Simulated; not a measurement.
Method: DFT PBE, scalar-relativistic, plane waves, PAW. All cells share a 420 eV cutoff and Γ-centred k meshes spaced about 0.3 Å⁻¹ or finer (0.25 for metals, 2π included). No spin polarisation in the final relaxations.

These are static total energies at zero pressure. All come from trial cells, and lower structures may exist.

Question: Order these relaxed structures of NbWS₅ by energy, lowest first, with the energy over the lowest of them.
A.

```
CELL_PARAMETERS angstrom
3.27978 0.00000 0.00000
0.00000 17.64277 0.00000
0.00000 0.00000 5.32129
ATOMIC_POSITIONS crystal
Nb 0.50000 0.92287 0.23408
Nb 0.00000 0.07713 0.73408
W 0.50000 0.50001 0.52133
W 0.00000 0.49999 0.02133
S 0.50000 0.41075 0.18372
S 0.50000 0.58924 0.18369
S 0.00000 0.41076 0.68369
S 0.00000 0.58925 0.68372
S 0.00000 0.83089 0.03986
S 0.00000 0.83093 0.42836
S 0.00000 0.03068 0.23440
S 0.50000 0.16907 0.92836
S 0.50000 0.16911 0.53986
S 0.50000 0.96932 0.73440
```

B.

```
CELL_PARAMETERS angstrom
6.83733 0.00000 0.00000
0.00000 4.56795 0.00000
-0.35592 0.00000 14.16090
ATOMIC_POSITIONS crystal
Nb 0.07130 0.75000 0.08139
Nb 0.92870 0.25000 0.91861
W 0.09707 0.75000 0.39685
W 0.90293 0.25000 0.60315
S 0.95607 0.75000 0.25535
S 0.40577 0.75000 0.38613
S 0.38109 0.75000 0.10715
S 0.94103 0.25000 0.09169
S 0.02378 0.25000 0.44071
S 0.04393 0.25000 0.74465
S 0.61891 0.25000 0.89285
S 0.59423 0.25000 0.61387
S 0.05897 0.75000 0.90831
S 0.97622 0.75000 0.55929
```

C.

```
CELL_PARAMETERS angstrom
5.99822 0.00000 0.00000
0.00000 3.20797 0.00000
-2.96539 0.00000 16.92019
ATOMIC_POSITIONS crystal
Nb 0.46694 0.50000 0.75084
Nb 0.96688 0.00000 0.75067
W 0.08354 0.00000 0.36081
W 0.97185 0.50000 0.13807
S 0.74860 0.50000 0.65821
S 0.84032 0.50000 0.84317
S 0.24896 0.00000 0.65831
S 0.34015 0.00000 0.84328
S 0.79333 0.50000 0.37476
S 0.30802 0.50000 0.44306
S 0.23373 0.50000 0.27344
S 0.26202 0.00000 0.12408
S 0.74716 0.00000 0.05587
S 0.82169 0.00000 0.22544
```

Answer: A (0 meV/atom), C (138 meV/atom), B (276 meV/atom). Forms: A Pmn2_1; C Pm; B P2_1/m. Counting S atoms around Nb and W (those within 1.25 times the shortest such distance or 1.15 times the sum of covalent radii; a plus sign parts nearer from farther groups): A has Nb 6+2, W 6; C has Nb 6, W 7; B has Nb 1+4, W 2+3. A holds S–S pairs (shortest 2.07 Å) (bonds between like non-metal atoms; other contacts aren't counted).

No dispersion correction is applied, so the spacing and binding between layers, chains or molecules are poorly described (Pmn2_1, Pm, P2_1/m), and this can change margins and order among such cells. These runs have no spin–orbit coupling, which can matter for W. With atoms moved at random, Pmn2_1 came back. Without a clear test, and held by symmetry: Pm and P2_1/m. Some candidate types were left out of the draw beforehand, so a known form may be missing.

Time and hardware: 6 of the runs behind this (PBE cell relaxation; inputs of 14 atoms) took 59 s to 19 min of wall time each (median 2.3 min), on one thread of Intel Xeon 6975P-C (Granite Rapids). Launch command: `dft run input.yaml --threads 1 --pin off --max-ram 2560MiB --backend cpu --events-out ev --progress --plain --runs-dir out`. The hosts were shared, so the times are rough. The program was a development build.
